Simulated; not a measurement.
## Energy ranking of Sc3GaN4 structures

Computed with an electronic-structure code, DFT PBE, scalar-relativistic, plane waves, PAW. Settings: cutoff 420 eV, Γ-centred meshes spaced at most about 0.3 Å⁻¹, and about 0.25 Å⁻¹ or finer for metals (2π included), Gaussian smearing. No spin polarisation.

Energies over the elements count from the elements' standard structures at the same level (N₂ as a molecule), with no fitted energy shifts.

All energies are static (0 K, no zero-point motion). The comparison covers the computed candidates alone. Kohn–Sham gaps at this level usually fall short of measured ones.

Invented guesses were relaxed alike, and ends that match in structure were merged. ΔE counts from the first row. Coordination counts N atoms around Ga and Sc (those within 1.25 times the shortest such distance or 1.15 times the sum of covalent radii). The ends were matched against large subsets of the Crystallography Open Database and the Materials Project, so a missing match doesn't prove that a structure is unreported.

```
#                            reached from  type and space group  atoms  Å³/atom  coordination  ΔE (meV/atom)  gap on mesh (eV)  in databases
1    Sc and Ga ordered on rock salt sites      P4/mmm (No. 123)      8     11.1    Sc 6, Ga 6              0              0.28      no match
2    Sc and Ga ordered on rock salt sites         Pmmm (No. 47)      8     11.1    Sc 6, Ga 6              2              0.54      no match
3    Sc and Ga ordered on rock salt sites       Pm-3m (No. 221)      8     11.2    Sc 6, Ga 6             16              0.00      no match
4  Sc and Ga ordered on zinc blende sites       P-43m (No. 215)      8     13.9    Sc 4, Ga 4            131              1.94      no match
```

The first two are tied within the noise. The first: Space group P4/mmm (No. 123), tetragonal, a = 3.164 Å, c = 8.897 Å. Around Sc on a site of symmetry 4mm lie 6 N at 2.17–2.28 Å and 4 Ga at 3.11 Å; around Sc on a site of symmetry 4/mmm lie 6 N at 2.24–2.27 Å; Ga is surrounded by 6 N at 2.18–2.24 Å and 8 Sc at 3.11 Å; N on a site of symmetry 4/mmm is surrounded by 2 Sc at 2.17 Å and 4 Ga at 2.24 Å; N on a site of symmetry 4mm is surrounded by 1 Ga at 2.18 Å and 5 Sc at 2.24–2.27 Å; 1 more site not described. Its energy over the elements is −1.378 eV/atom. It lies below the elements, which doesn't yet make it stable against other compounds or structures. An observed structure of this formula, if there is one, may be missing.

```xyz
8
Lattice="3.1638 0.0000 0.0000 0.0000 3.1638 0.0000 0.0000 0.0000 8.8973" Properties=species:S:1:pos:R:3 pbc="T T T"
Sc    0.0000    0.0000    6.7305
Sc    0.0000    0.0000    2.1667
Sc    1.5819    1.5819    4.4486
Ga    1.5819    1.5819    0.0000
N     0.0000    0.0000    0.0000
N     1.5819    1.5819    2.1816
N     0.0000    0.0000    4.4486
N     1.5819    1.5819    6.7157
```

The second: Space group Pmmm (No. 47), orthorhombic, a = 3.155 Å, b = 4.500 Å, c = 6.259 Å. Sc on a site of symmetry mmm has 6 N at 2.25 Å and 2 Ga at 3.13 Å; Sc on a site of symmetry mm2 has 6 N at 2.20–2.25 Å, 8 Sc at 3.07–3.19 Å and 4 Ga at 3.15 Å; Ga is surrounded by 6 N at 2.20–2.25 Å, 10 Sc at 3.13–3.15 Å and 2 Ga at 3.16 Å; N on a site of symmetry mmm is surrounded by 6 Sc at 2.24–2.25 Å; 2 more sites not described. Counting N atoms around Ga and Sc, the first and the second both have Sc 6, Ga 6. Shaken at random and relaxed again, row 2 came back. Cells without such a test can be saddle points.

```cif
data_structure
_symmetry_space_group_name_H-M 'Pmmm'
_symmetry_Int_Tables_number 47
_cell_length_a 3.1553
_cell_length_b 4.4995
_cell_length_c 6.2590
_cell_angle_alpha 90.000
_cell_angle_beta 90.000
_cell_angle_gamma 90.000
_cell_volume 88.86
loop_
_atom_site_label
_atom_site_type_symbol
_atom_site_symmetry_multiplicity
_atom_site_Wyckoff_symbol
_atom_site_fract_x
_atom_site_fract_y
_atom_site_fract_z
_atom_site_occupancy
Sc1 Sc 1 a 0.00000 0.00000 0.00000 1
Sc2 Sc 2 t 0.50000 0.50000 0.25450 1
Ga1 Ga 1 c 0.00000 0.00000 0.50000 1
N1 N 1 e 0.00000 0.50000 0.00000 1
N2 N 2 s 0.50000 0.00000 0.25586 1
N3 N 1 g 0.00000 0.50000 0.50000 1
```
